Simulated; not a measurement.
Relaxed free-standing sheet of GdN:

```xyz
2
Lattice="3.3346 0.0000 0.0000 0.0000 3.3346 0.0000 0.0000 0.0000 28.0000" Properties=species:S:1:pos:R:3 pbc="T T F"
Gd    0.0000    0.0000   14.0000
N     1.6673    1.6673   14.0000
```

Method: DFT PBE+D3(BJ), scalar-relativistic, plane waves, PAW. Plane waves to 420 eV, a k mesh through Γ of 12×12×1 on the computed 2-atom cell and Gaussian smearing (0.10 eV); collinear spin with starting moments 7.5 0.0 μB. The sheet is isolated along c (Coulomb cut-off).

```
Band gap on the sampled k points : none (metal or semimetal)
Work function                    : 2.60 eV
Moment                           : 7.00 μB per cell
Bader charges (e)                : Gd1 1.77, N2 -1.77
```

The state reached may not be the lowest one. Spin-orbit coupling is left out, which matters for the bands of heavy elements. Without a Hubbard U the f levels lie too near the Fermi level, so gaps, band edges and the localisation of f electrons are unreliable. The sheet is a generated trial structure of the square type, which may not exist. Semilocal functionals without U can misjudge the magnetic state of such a slab.

A run of the PBE+D3(BJ) single point behind this (2 atoms in its input) took 67 s on 2 threads of Intel Xeon Platinum 8375C (Ice Lake), with a peak memory of 1 GiB. The command was `dft run input.yaml --threads 2 --pin off --max-ram 4096MiB --backend cpu --events-out ev --progress --plain --runs-dir out`. The host was shared, so the time is rough. The program was a development build.
